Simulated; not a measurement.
**Structures of Hf3Zr: which is lowest?**

Plane-wave DFT with scalar-relativistic PAW potentials, cutoff 420 eV, Γ-centred meshes chosen by cell and gap, Gaussian smearing with energies taken to zero width. Every cell was relaxed (cell and atoms) in a run of its own, within the symmetry of its start. Functional: PBE.

Relaxed structures (starts from databases or built by putting these elements on another compound's sites):
A. Fm-3m, 4 atoms in the computed cell, a = 7.106 Å; sites (symmetry × multiplicity) Zr m-3m × 4, Hf -43m × 8 + m-3m × 4; start: built
B. Pm-3m, 4 atoms in the computed cell, a = 4.494 Å; sites (symmetry × multiplicity) Zr m-3m × 1, Hf 4/mm.m × 3; start: built

Rank them by energy. Could pressure change the order?

```csv
structure,group,E − E(lowest) (meV/atom),V (Å³/atom),gap on mesh (eV)
B,Pm-3m,0.0,22.69,0.00
A,Fm-3m,96,22.43,0.00
```

B is lowest, 96 meV/atom under A. The two lowest differ in volume by under 3 %, too little for a first-order estimate of what pressure does to that pair (other pairs aren't weighed here); with rigid cells even 3 % in favour of the higher one would need about 23 GPa. Other structures may lie lower than all of these, and vibrations aren't counted.

Spin-orbit coupling is left out, which matters for the bands of heavy elements.

Time and hardware: of two timed runs behind this (PBE cell relaxation; inputs of 4 atoms), the shorter took 67 s of wall time and the longer 1.8 min, on one thread of Arm Neoverse V1. Launch command: `dft run input.yaml --threads 1 --pin off --max-ram 2560MiB --backend cpu --events-out ev --progress --plain --runs-dir out`. The hosts were shared, and the program was a development build.
